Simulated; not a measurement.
Input of a run:

The input input.yaml:

```yaml
crystal:
  lattice:
    - [2.55255061, 0.0, 0.0]
    - [0.0, 2.55255061, 0.0]
    - [0.0, 0.0, 2.55255061]
  atoms:
    - { symbol: Cu, position: [0.0, 0.0, 0.0] }
    - { symbol: O, position: [0.5, 0.5, 0.5] }
hamiltonian:
  xc: pbe
  pseudopotentials: { kind: paw }
kpoints:
  mp_grid: { grid: [10, 10, 10] }
scf:
  occupations: { method: fermi_dirac, width: 0.05 }
output:
  forces: true
  stress: true
  eigenvalues: true
relax:
  f_tol: 0.01
  max_steps: 40
  cell: { stress_tol: 0.05, p_target: 30.0 }
```

Potentials or basis: built-in PAW.

Run with:

```console
$ dft run input.yaml --threads 2 --pin off --max-ram 5632MiB --backend cpu --events-out ev --progress --plain --runs-dir out
```

(1) Predict the space group after relaxing (to 0.05 Å).

(2) Predict the band gap on the k mesh.

(3) Estimate the relaxed cell.

## Answers

(1) Pm-3m (No. 221).

(2) none (metal or under the smearing width).

(3) a = 2.525 Å, b = 2.525 Å, c = 2.525 Å, α = 90.00°, β = 90.00°, γ = 90.00°.

Caveat: an odd number of electrons without spin polarisation forces a metal; a magnetic or distorted state may lie lower; the run has no spin polarisation; semilocal functionals often make such compounds metallic where correlation or magnetic order opens a gap, which also shifts bond lengths.

Run time: the PBE cell relaxation behind this (2 atoms in its input) took 5 s on 2 threads of Arm Neoverse V1, with a peak memory of 0.29 GiB. The host was shared, and the program was a development build.
